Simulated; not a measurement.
Put Zr₃F₂ in P6/mmm (No. 191): Zr on 3f; F on 1b and 1a.

All numbers below come from DFT PBE, scalar-relativistic, plane waves, PAW. Cutoff 420 eV, Γ-centred mesh, Gaussian smearing, no spin polarisation.

Formation energies are uncorrected and refer to the elements' standard structures at the same level (F₂ as a molecule).

Q: Predict the relaxed structure.

A:

Space group P6/mmm (No. 191). a = 5.439 Å, b = 5.439 Å, c = 4.320 Å, α = 90.00°, β = 90.00°, γ = 120.00°
```csv
atom,site,symmetry,x,y,z
Zr,3f,mmm,0.5000,0.0000,0.0000
F,1b,6/mmm,0.0000,0.0000,0.5000
F,1a,6/mmm,0.0000,0.0000,0.0000
```

Around Zr lie 2 F at 2.72 Å and 4 Zr at 2.72 Å; F on its first site has 2 F at 2.16 Å (long contacts); F on its second site has 2 F at 2.16 Å and 6 Zr at 2.72 Å. Another local minimum with the same sites may exist.

Q: And its energy and gap?

A: The energy over the elements is +0.20 eV/atom and the gap on the 12×12×10 mesh of the 5-atom cell is 0 eV (a metal). The separate elements lie lower, so it is unstable against them.

The last run used Gaussian smearing of 0.10 eV. The cell is a metal run without spin; a magnetic state may lie lower. Symmetry constrained the relaxation, so the result can be a saddle point. Another cell of Zr3F2 relaxed alike, in R32, lies 1.21 eV/atom lower, so this cell isn't the stable form at this level.

Wall-clock times with 5 atoms in the input, where recorded: PBE single point (2 runs), 5.9 to 28 s each; PBE cell relaxation (3 runs), 57 s to 4.3 min each. They ran on one thread of Intel Xeon Platinum 8259CL (Skylake/Cascade Lake). The times give a sense of scale, and aren't a controlled comparison. The hosts were shared with other jobs. The program was a development build.
